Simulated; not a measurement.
Input

```yaml
crystal:
  lattice:
    - [1.8054927691, -5.2303800596, 0.0]
    - [1.8054927691, 5.2303800596, 0.0]
    - [0.0, 0.0, 4.1081981739]
  atoms:
    - { symbol: As, position: [0.1126981204, 0.8873018796, 0.9457082203] }
    - { symbol: As, position: [0.6126981204, 0.3873018796, 0.5542917797] }
    - { symbol: As, position: [0.8873018796, 0.1126981204, 0.0542917797] }
    - { symbol: As, position: [0.3873018796, 0.6126981204, 0.4457082203] }
hamiltonian:
  xc: lda
  pseudopotentials:
    kind: paw
    paw:
      As: "pseudopotentials/As.paw"
basis:
  ecutwfc: 420
  fft_grid_basis: typed
kpoints:
  mp_grid: { grid: [10, 10, 9], shift: [0, 0, 0] }
magnetization:
  spin_polarized: false
scf:
  occupations: { method: fermi_dirac, width: 0.1 }
  lower_state_search: "off"
output:
  stress: true
```

Output

```
Warning: the record states the generating functional pbe (its physics header spells it `PBE`), which answers neither for hamiltonian.xc's functional nor for the lda family's — results may be inconsistent (PPs are generated against a specific XC)
Engine: dft, aarch64-unknown-linux-gnu
Pseudopotentials: kind: paw
Pseudopotential: As, paw, valence charge 15, recommended cutoff 420 eV (normal) 
Functional definition: SPW92
  exchange = slater_x
  correlation = pw_c
Crystal: 4 atoms, lattice volume = 77.591 Å³
Basis set: ecut = 420 eV, 1523 PW (Γ)
Bands: 35, of which v1, the nominal top of the filled ones, is band 30 counted from 1 (29 counted from 0)
Symmetry: 8 space group operations
Space group: Cmce (ITA 64), of the structure as read, at distance tolerance 4.3e-5 Å
k-points: 155 of 900
Non-local potential: As, projectors of the file, l = 0: 2, l = 1: 2, l = 2: 3, l = 3: 1
PAW form: soft (Blöchl's): semilocal exchange-correlation on the pseudo side does not see the compensation charge
PAW frozen core: As, regenerated for the run's functional, and the local potential with it (the file was generated under x = pbe(κ = 0.804, μ = 0.2195149727645171), c = pbe(β = 0.06672455060314922))
PAW one-centre angular grid: As, 590 points (default); XC on 64 Gauss nodes
Initial density: superposition of atomic densities (neutral atoms: chi_scale 0, normalization atom), corrected by the library's trained network
Initial wavefunctions: pseudopotential atomic-orbital guess
Functional: x = slater, c = lda
SCF iter   1: F=—  HF=-19094.355098 eV  |F-HF|=—  |Δ(HF+E_count)|=         —  Δρ=5.56e-3  dr2=1.69e-2  ethr=1.77e-3  ⟨swp⟩=5.8  Hψ=20544  notcnv=0
SCF iter   2: F=—  HF=-19094.349552 eV  |F-HF|=—  |Δ(HF+E_count)|=   5.55e-3  Δρ=3.27e-3  dr2=7.54e-3  ethr=2.82e-5  ⟨swp⟩=1.0  Hψ=6675  notcnv=0
SCF iter   3: F=—  HF=-19094.347191 eV  |F-HF|=—  |Δ(HF+E_count)|=   2.36e-3  Δρ=4.62e-4  dr2=4.34e-4  ethr=1.26e-5  ⟨swp⟩=2.0  Hψ=6484  notcnv=0
SCF iter   4: F=—  HF=-19094.347028 eV  |F-HF|=—  |Δ(HF+E_count)|=   1.63e-4  Δρ=2.61e-4  dr2=8.39e-5  ethr=7.24e-7  ⟨swp⟩=3.0  Hψ=10302  notcnv=0
SCF iter   5: F=—  HF=-19094.347001 eV  |F-HF|=—  |Δ(HF+E_count)|=   2.66e-5  Δρ=7.39e-5  dr2=7.34e-6  ethr=1.40e-7  ⟨swp⟩=2.0  Hψ=10078  notcnv=0
SCF iter   6: F=—  HF=-19094.346998 eV  |F-HF|=—  |Δ(HF+E_count)|=   3.53e-6  Δρ=1.92e-5  dr2=8.33e-7  ethr=1.22e-8  ⟨swp⟩=2.0  Hψ=10077  notcnv=0
SCF iter   7: F=-19094.346997 eV  HF=-19094.346997 eV  |F-HF|=4.61e-8  |Δ(HF+E_count)|=   6.74e-7  Δρ=6.37e-6  dr2=7.03e-8  ethr=1.67e-10  ⟨swp⟩=3.0  Hψ=24417  notcnv=0
SCF 1 converged in 7 iterations: F = -19094.346997 eV  dr2 = 7.03e-8
SCF converged after 7 iterations
Free energy (F): -19094.346997 eV
Harris-Foulkes:  -19094.346997 eV  (|F-HF|=4.61e-8)
Internal energy: -19094.331542 eV  (E = F + TS)
E sigma→0 (E₀):  -19094.339270 eV
Entropy (-TS):   -0.015455 eV (-3.864 meV/atom)
Fermi energy:    11.846226 eV
--- Per-component energies (eV) ---
  E_band       = -866.523575
  E_kinetic    = 420.029912
  E_local      = -6411.447173  (includes V_loc(G=0)·N_el)
  E_nonlocal   = -2660.968013
  E_hartree    = 3599.209192
  E_xc         = -319.835835
  E_vxc        = -323.272176  (∫ρ·V_xc dr)
  E_paw        = -7012.935607  (= ΣΔE_a)
  E_vpaw       = 910.704467  (= ΣTr[D̂ρ^β])
  E_aug_tail   = 0.000033  (compensation charges beyond the density's cutoff)
  E_ewald      = -6716.684972
  E_core_change = 8.300920  (= ΣΔE_core)
  E_smearing   = -0.015455  (= −TS)
  E_closure    = 0.000000  (closes the sum)
  Σ components = -19094.346997   (vs F -19094.346997, Δ=0.00e0)
--- Stress (GPa, compression-positive) ---
        8.461205       0.000000       0.000000
        0.000000       7.886680       0.000000
        0.000000       0.000000       7.093390
  P = ⅓ Tr σ = 7.8138 GPa (78.138 kbar)
```

Time and hardware: the run behind this (4 atoms in its input) needed 9.3 s on 2 threads (processor not recorded). The program was a development build.
